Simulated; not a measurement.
Zincblende LaN was relaxed with r2SCAN, strained in 3 ways (changes of length per length), its atoms relaxed again with r2SCAN, and run with HSE06. No spin polarisation. The prototype was imposed, so other structures may be more stable.

Uniaxial -0.87 % along x, other directions held. Input:
```yaml
crystal:
  lattice:
    - [0.0, 2.8023844612, 2.8023844612]
    - [2.7780037164, 0.0, 2.8023844612]
    - [2.7780037164, 2.8023844612, 0.0]
  atoms:
    - { symbol: La, position: [0.0, 0.0, 0.0] }
    - { symbol: "N", position: [0.25, 0.25, 0.25] }
kpoints:
  mp_grid: { grid: [6, 6, 6] }
  band_path:
    path:
      - [0.0, 0.0, 0.0]
      - [-0.5, -0.5, 0.0]
      - [-0.375, -0.375, 0.25]
      - [-0.375, 0.0, 0.375]
      - [0.0, 0.0, 0.5]
      - [-0.5, -0.25, 0.25]
    npoints: 1
hamiltonian:
  xc: hse06
scf:
  occupations: { method: fixed }
  n_extra_bands: 4
output:
  forces: true
  stress: true
  eigenvalues: true
```

Main results, then levels in eV from the Fermi energy at the points of the path (names of the unstrained zone, bands numbered from 0):
```
Crystal: 2 atoms, lattice volume = 43.633 Å³
Basis set: ecut = 420 eV, 869 PW (Γ)
Symmetry: 8 space group operations
Space group: I-4m2 (ITA 119)
k-points: 30 of 216 (time reversal used)
Free energy (F): -6640.930867 eV
Fermi energy:    8.809417 eV
--- Forces (eV/Å), atoms counted from 1 ---
  atom   1  La      0.00000      0.00000      0.00000
  atom   2  N       0.00000      0.00000      0.00000
--- Stress (GPa, compression-positive) ---
        0.269405       0.000000       0.000000
        0.000000       0.098696       0.000000
        0.000000       0.000000       0.098696
  P = ⅓ Tr σ = 0.1556 GPa (1.556 kbar)
```
```tsv
point	band_3	band_4	band_5	band_6	band_7	band_8	band_9	band_10
Γ	-15.276	-13.006	-2.227	-2.227	-2.213	2.170	6.018	6.112
X	-15.777	-11.114	-2.805	-0.019	0.000	3.191	4.824	6.523
U	-15.685	-11.002	-2.121	-0.509	-0.313	2.984	5.027	5.887
K	-15.685	-11.002	-2.121	-0.509	-0.313	2.984	5.027	5.887
L	-15.471	-11.600	-1.567	-1.541	-0.691	3.883	5.673	5.681
W	-15.824	-10.897	-1.491	-1.284	-0.176	3.209	4.507	6.318
```

The HSE06 gap is indirect, 2.17 eV (X to Γ), below the direct gap of 3.19 eV at X. The mean stress, +0.2 GPa, is small, and the program warns that its thresholds are loose for a hybrid's stress.

Epitaxial -0.65 % in the xy plane, free normal strain +1.05 %. These blocks change:
```yaml
crystal:
  lattice:
    - [0.0, 2.7841689622, 2.8318201715]
    - [2.7841689622, 0.0, 2.8318201715]
    - [2.7841689622, 2.7841689622, 0.0]
  atoms:
    - { symbol: La, position: [0.0, 0.0, 0.0] }
    - { symbol: "N", position: [0.25, 0.25, 0.25] }
```

```
Crystal: 2 atoms, lattice volume = 43.902 Å³
Basis set: ecut = 420 eV, 869 PW (Γ)
Symmetry: 8 space group operations
Space group: I-4m2 (ITA 119)
k-points: 30 of 216 (time reversal used)
Free energy (F): -6640.930177 eV
Fermi energy:    8.740431 eV
--- Forces (eV/Å), atoms counted from 1 ---
  atom   1  La      0.00000      0.00000      0.00000
  atom   2  N       0.00000      0.00000      0.00000
--- Stress (GPa, compression-positive) ---
       -0.285744       0.000000       0.000000
        0.000000      -0.285744       0.000000
        0.000000       0.000000      -0.692574
  P = ⅓ Tr σ = -0.4214 GPa (-4.214 kbar)
```
```tsv
point	band_3	band_4	band_5	band_6	band_7	band_8	band_9	band_10
Γ	-15.306	-13.002	-2.224	-2.196	-2.196	2.155	5.933	6.041
X	-15.789	-11.101	-2.777	-0.020	-0.020	3.131	4.763	6.510
U	-15.692	-11.008	-2.100	-0.507	-0.318	2.955	4.972	5.886
K	-15.721	-11.055	-2.124	-0.517	-0.321	2.985	5.038	5.843
L	-15.490	-11.617	-1.571	-1.518	-0.709	3.870	5.634	5.671
W	-15.843	-10.930	-1.491	-1.279	-0.178	3.187	4.492	6.290
```

The HSE06 gap is indirect, 2.15 eV (X (0, -1/2, -1/2) to Γ), below the direct gap of 3.15 eV at X. The mean pressure at these positions is -0.4 GPa, compression counted positive. (The program warns that its thresholds are loose for a hybrid's stress.)

Task: Uniaxial +5.38 % along [111], other directions held gives these blocks instead:
```yaml
crystal:
  lattice:
    - [0.1005121893, 2.9028966505, 2.9028966505]
    - [2.9028966505, 0.1005121893, 2.9028966505]
    - [2.9028966505, 2.9028966505, 0.1005121893]
  atoms:
    - { symbol: La, position: [0.0009689416, 0.0009689416, 0.0009689416] }
    - { symbol: "N", position: [0.2490310584, 0.2490310584, 0.2490310584] }
```
What comes out?

Result:
```
Crystal: 2 atoms, lattice volume = 46.384 Å³
Basis set: ecut = 420 eV, 923 PW (Γ)
Symmetry: 6 space group operations
Space group: R3m (ITA 160)
k-points: 32 of 216 (time reversal used)
Free energy (F): -6640.868692 eV
Fermi energy:    8.046151 eV
--- Forces (eV/Å), atoms counted from 1 ---
  atom   1  La    -0.01229    -0.01229    -0.01229
  atom   2  N       0.01227      0.01227      0.01227
--- Stress (GPa, compression-positive) ---
       -4.920293      -1.271649      -1.271649
       -1.271649      -4.920293      -1.271649
       -1.271649      -1.271649      -4.920293
  P = ⅓ Tr σ = -4.9203 GPa (-49.203 kbar)
```
```tsv
point	band_3	band_4	band_5	band_6	band_7	band_8	band_9	band_10
Γ	-15.467	-12.841	-2.099	-1.911	-1.911	2.111	5.856	5.856
X	-15.868	-11.264	-2.555	-0.038	0.000	3.117	4.767	6.325
U	-15.793	-11.188	-1.980	-0.451	-0.279	2.933	4.907	5.811
K	-15.829	-11.184	-1.900	-0.490	-0.242	2.957	4.925	5.659
L	-15.649	-11.671	-1.445	-1.294	-0.662	3.826	5.239	5.642
W	-15.917	-11.113	-1.395	-1.158	-0.127	3.119	4.461	6.115
```
The HSE06 gap is indirect, 2.11 eV (X to Γ), below the direct gap of 3.12 eV at X. With the atoms held, the mean pressure is -4.9 GPa (compression positive). (The program warns that its thresholds are loose for a hybrid's stress.)

Spin-orbit coupling is left out.

The meshes of the hybrids are coarse, so their gaps aren't converged to the digits shown.

Timing: 3 timed runs behind this (HSE06 single point; inputs of 2 atoms) took 75 to 85 s of wall time each, on 4 threads (processor not recorded). The program was a development build.
